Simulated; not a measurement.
## CsCl-type ScPt

The computed numbers are results of r²SCAN, scalar-relativistic (no spin polarisation) in a plane-wave PAW code at 500 eV, Γ-centred 10×10×10 mesh, 0.05 eV Gaussian smearing; PAW files: the program's generated set soft_2.

```yaml
crystal:
  lattice:
    - [3.28616, 0.00000, 0.00000]
    - [0.00000, 3.28616, 0.00000]
    - [0.00000, 0.00000, 3.28616]
  atoms:
    - { symbol: Sc, position: [0.00000, 0.00000, 0.00000] }
    - { symbol: Pt, position: [0.50000, 0.50000, 0.50000] }
```

The start was a prototype's sites filled with these elements; the Crystallography Open Database holds the compound in this structure.

The cell is relaxed to zero pressure at this level.

The cell has space group Pm-3m (read at 0.01 Å). In it the stress is -0.03, -0.03, -0.03, 0.00, 0.00, 0.00 GPa and the largest force component 0.000 eV/Å. Each change below starts from this cell, without further relaxation. Stress is in GPa, positive in compression, in the order xx, yy, zz, yz, xz, xy; energies are counted from the cell above and are free energies with the smearing's entropy, which match forces and stress in a metal.

**Question.** What happens when atom 1 (Sc) is moved by 0.08 Å along z?

**Answer.** The energy changes by 10.5 meV per cell, and the force on it along the shift is -0.264 eV/Å (−F/u = 3.30 eV/Å²). Stress: 0.29, 0.29, 0.16, 0.00, 0.00, 0.00.
```
atom  Fx (eV/Å)     Fy      Fz
 Sc1      0.000  0.000  -0.264
 Pt2      0.000  0.000   0.264
```
In a harmonic crystal the energy would rise by −½F·u = ½ × 3.30 × 0.08² eV = 10.6 meV, which matches.

**Question.** What stress follows from an engineering strain of 3 % in yz, atoms carried along?

**Answer.** 0.14, 0.06, 0.06, -1.56, 0.00, 0.00 GPa; the energy changes by 5.3 meV per cell.
The change of the stress over the strain gives a clamped-atom stiffness of about 52 GPa for this component.
In a harmonic crystal the energy would rise by V(½Cε² − σ₀ε), with σ₀ the stress of the unstrained cell, = 5.2 meV, which matches.

**Question.** All atoms and the cell are disturbed at random:
```xyz
2
Lattice="3.3062 0.0072 0.0121 0.0072 3.2839 -0.0417 0.0121 -0.0417 3.3017" Properties=species:S:1:pos:R:3 pbc="T T T"
Sc   -0.0206   -0.0203    0.0114
Pt    1.6833    1.6450    1.6247
```
Give the energy change, the stress and the forces.

**Answer.** 11.5 meV per cell; stress -1.31, -1.11, -1.36, 1.21, -0.46, -0.19 GPa.
```tsv
atom	Fx (eV/Å)	Fy	Fz
Sc1	0.128	0.115	-0.061
Pt2	-0.128	-0.115	0.061
```

These numbers lack spin–orbit coupling.

Timing: 4 timed runs behind this (r2SCAN single point; inputs of 2 atoms) needed 6.3 to 33 s of wall time each, on 2 threads of Arm Neoverse V2. Launch command: `dft run input.yaml --threads 2 --pin off --max-ram 2662MiB --backend cpu --events-out ev --progress --plain --runs-dir out`. The hosts were shared with other jobs. The program was a development build.
